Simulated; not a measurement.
The calculation used an electronic-structure code, DFT PBE, scalar-relativistic, plane waves, PAW. Settings of the last relaxation (8-atom cell): 420 eV, 6×4×6 k points, Gaussian smearing of 0.02 eV, no spin polarisation.

Energies over the elements count from the elements' standard structures at the same level, with no fitted energy shifts.

**Question.** Give a relaxed trial structure of an orthorhombic semiconductor made of Cd, Te and Zn, with a gap near 0.9 eV, a formation energy near −0.46 eV/atom and a density near 5.47 g/cm³, in a cell of 8 atoms. Its symmetry should be Pmm2 (No. 25).

**Answer.** Zn₃CdTe₄, space group Pmm2 (No. 25). Zn on a site of symmetry m has 4 Te at 2.69 Å; Zn on a site of symmetry mm2 is surrounded by 4 Te at 2.67–2.70 Å; Cd is surrounded by 4 Te at 2.83–2.84 Å; Te on a site of symmetry m is surrounded by 3 Zn at 2.67–2.69 Å and 1 Cd at 2.84 Å; 2 more sites not described.

```cif
data_structure
_symmetry_space_group_name_H-M 'Pmm2'
_symmetry_Int_Tables_number 25
_cell_length_a 4.4381
_cell_length_b 8.8985
_cell_length_c 6.2938
_cell_angle_alpha 90.000
_cell_angle_beta 90.000
_cell_angle_gamma 90.000
_cell_volume 248.55
loop_
_atom_site_label
_atom_site_type_symbol
_atom_site_symmetry_multiplicity
_atom_site_Wyckoff_symbol
_atom_site_fract_x
_atom_site_fract_y
_atom_site_fract_z
_atom_site_occupancy
Zn1 Zn 2 g 0.00000 0.75819 0.00030 1
Zn2 Zn 1 c 0.50000 0.00000 0.50089 1
Cd1 Cd 1 d 0.50000 0.50000 0.50080 1
Te1 Te 2 h 0.50000 0.76198 0.75948 1
Te2 Te 1 a 0.00000 0.00000 0.25757 1
Te3 Te 1 b 0.00000 0.50000 0.22118 1
```

The volume per atom is 31.07 Å³ and the density is 5.47 g/cm³. The formation energy is −0.459 eV/atom and the gap on the 6×4×6 mesh of the 8-atom cell is 0.87 eV.

It was reached by relaxing an invented guess, and it needn't be the stable form of this composition. Other answers may fit too; this one was computed.

Spin–orbit coupling, which can matter for Te, is left out. Kohn–Sham gaps at this level usually fall short of measured ones. The missing spin–orbit coupling can work the other way here. The reference form of Te is held partly by dispersion forces, which this level lacks. A later test with randomly moved atoms came back to the same energy, though modes that don't fit the test's cell weren't probed.

Wall time of the runs with 8 atoms in the input, where recorded: PBE single point, 14 s; PBE cell relaxation (2 runs), 93 s to 3.6 min each. They ran on one thread of Intel Xeon 6975P-C (Granite Rapids). Launch command: `dft run input.yaml --threads 1 --pin off --max-ram 2560MiB --backend cpu --events-out ev --progress --plain --runs-dir out`. Each time covers all that its run computed. The hosts were shared, and the program was a development build.
